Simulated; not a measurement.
Level of theory: DFT PBE, scalar-relativistic, plane waves, PAW. Cutoff 420 eV, Γ-centred meshes of about 0.25 Å⁻¹ or finer for metals and 0.3 Å⁻¹ for insulators (2π included), Gaussian smearing. No spin polarisation.

All energies are static (0 K, no zero-point motion).

Two relaxed structures of Bi2Se5:

A. Space group I4/m (No. 87), tetragonal, a = 7.363 Å, c = 7.768 Å. Bi has 4 Se at 2.90 Å and 4 Se at 3.61 Å; Se on a site of symmetry m is surrounded by 1 Se at 2.66 Å and 2 Bi at 2.90 Å; Se on a site of symmetry 4/m has 4 Se at 2.66 Å.

B. Space group P-3m1 (No. 164), trigonal, a = 4.090 Å, c = 15.968 Å. Bi has 3 Se at 2.86 Å and 3 Se at 3.09 Å; Se on a site of symmetry 3m has 3 Bi at 2.86 Å; Se on a second site of symmetry 3m has 1 Se at 2.19 Å; around Se on a site of symmetry -3m lie 6 Bi at 3.09 Å.

Question: Which is lower in energy, and by how much?

Answer: B is lower, by 65 meV/atom. A has space group I4/m (No. 87), 30.1 Å³/atom and no gap on its mesh; B has space group P-3m1 (No. 164), 33.0 Å³/atom and no gap. Counting Se atoms around Bi (those within 1.25 times the shortest such distance or 1.15 times the sum of covalent radii, 1.27 where that leaves under three; a plus sign parts nearer from farther groups), A has Bi 4+4 and B has Bi 6. B holds Se–Se pairs (shortest 2.19 Å); in A the shortest Se–Se distance is 2.66 Å, near bonding range too. Both come from trial cells of a structure search.

Weakly bound directions are ill-defined at this level, which has no dispersion term (P-3m1), and this can change margins and order among such cells. Spin–orbit coupling, which can matter for Bi, is left out. The zero gap of I4/m may come from the functional, which often closes small gaps, or the cell may be a true semimetal. B has imaginary phonons (to 83i cm⁻¹), so it is a saddle point at this level. A kick in its own cell came back all the same. Other cells relaxed within their symmetry can be saddle points.

Wall times, where recorded: PBE cell relaxation (2 runs, 7 atoms), 4.2 to 7.8 min each on one thread; PBE phonon run, 27 min on 3 threads. They ran on Intel Xeon at 2.5 GHz (Skylake/Cascade Lake). Launch command of the longest: `dft run input.yaml --threads 3 --pin off --max-ram 7680MiB --backend cpu --events-out ev --progress --plain --runs-dir out`. This isn't a like-for-like benchmark. The hosts were shared, so the times are rough. The program was a development build.
